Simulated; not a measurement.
## Notes on CaZnGeH

```xyz
4
Lattice="2.0244 3.5064 0.0000 -2.0244 3.5064 0.0000 0.0000 0.0000 4.6815" Properties=species:S:1:pos:R:3 pbc="T T T"
Zn    0.0002    4.6751    2.6460
H     0.0002    4.6751    4.3505
Ge   -0.0002    2.3377    1.9864
Ca    0.0000    0.0000    0.0000
```

Level: PBE, no spin polarisation; 420 eV; 10×10×7 Γ-centred mesh; fermi-dirac occupations (width 0.1 eV); the program, fixed geometry.

Forces: The largest is on Zn1: 0.06 eV/Å, components (0.00, 0.00, -0.06). It makes 180° with the line to a nearest neighbour, H2 at 1.70 Å, pointing away from it.
Electronic structure: It is a metal, with about 2.1 states/eV a cell as the mean within 0.25 eV of the Fermi level, mostly Ge p (72 %).
Charges: Bader charges in e: Ca +1.36, Zn +0.03, Ge -0.85, H -0.54. In the mean Ca gives up most and Ge takes most.
Stress: The pressure is 3.6 GPa (compression positive), so with the atoms held at these fractions the cell would first expand. The principal stresses 1.8, 4.5, 4.5 GPa differ, so its shape would change too.

Origin: a known structure type with other elements, at an estimated volume, so it need not be a known compound.

Time and hardware: the run behind this (4 atoms in its input) took 56 s of wall time on one thread (processor not recorded). The program was a development build.
